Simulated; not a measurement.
These are results of DFT PBE, scalar-relativistic, plane waves, PAW, and for the lanthanide a 4f-in-core norm-conserving potential, in the program, not measurements. Settings: cutoff 690 eV, Γ-centred meshes spaced at most about 0.3 Å⁻¹, and about 0.25 Å⁻¹ or finer for metals (2π included), Gaussian smearing. No spin polarisation in the final relaxations.

All energies are static (0 K, no zero-point motion).

Two forms of SmHg3O were relaxed alike.

A.

```yaml
crystal:
  lattice:
    - [4.34583, 0.00000, 0.00000]
    - [0.00000, 4.34583, 0.00000]
    - [0.00000, 0.00000, 9.38757]
  atoms:
    - { symbol: Sm, position: [0.50000, 0.50000, 0.50000] }
    - { symbol: Hg, position: [0.00000, 0.00000, 0.50000] }
    - { symbol: Hg, position: [0.00000, 0.00000, 0.21428] }
    - { symbol: Hg, position: [0.00000, 0.00000, 0.78572] }
    - { symbol: O, position: [0.00000, 0.00000, 0.00000] }
```

B.

```yaml
crystal:
  lattice:
    - [4.89261, 0.00000, 0.00000]
    - [0.00000, 4.89261, 0.00000]
    - [0.00000, 0.00000, 4.89261]
  atoms:
    - { symbol: Sm, position: [0.00000, 0.00000, 0.00000] }
    - { symbol: Hg, position: [0.50000, 0.50000, 0.00000] }
    - { symbol: Hg, position: [0.00000, 0.50000, 0.50000] }
    - { symbol: Hg, position: [0.50000, 0.00000, 0.50000] }
    - { symbol: O, position: [0.50000, 0.50000, 0.50000] }
```

Question: Which is lower in energy, and by how much?

Answer: B is lower, by 72 meV/atom. A has space group P4/mmm (No. 123), 35.5 Å³/atom and no gap on its mesh; B has the antiperovskite type, space group Pm-3m (No. 221), 23.4 Å³/atom and no gap. Counting Hg or Sm atoms around O (for each partner element, those within 1.25 times its shortest distance or 1.15 times the sum of covalent radii, where it is the nearest in units of that sum or under 1.3; the shortest distance is added where it is long for a bond), A has O 2 and B has O 6 from 2.4 Å. The denser one is the lower, and pressure would at first widen the difference. Even the lower one lies +0.06 eV/atom against the reference forms of the elements (uncorrected), a margin that errors in the energy of the gaseous reference can exceed. Both come from invented guesses. A third cell relaxed alike, in P6mm, lies 0.69 eV/atom below the lower of the two.

These runs have no spin–orbit coupling, which can matter for Hg. A magnetic state wasn't ruled out in cells without spin, among them P4/mmm, Pm-3m. Cells relaxed within their symmetry can be saddle points.

The lanthanide is trivalent by construction, without f bands, f moments or other valences.

Cost: 3 of the runs behind this (PBE cell relaxation; inputs of 5 atoms) took 1.7 to 9.2 min of wall time each, on one thread of Arm Neoverse V2. Launch command: `dft run input.yaml --threads 1 --pin off --max-ram 2560MiB --backend cpu --events-out ev --progress --plain --runs-dir out`. The hosts were shared with other jobs. The program was a development build.
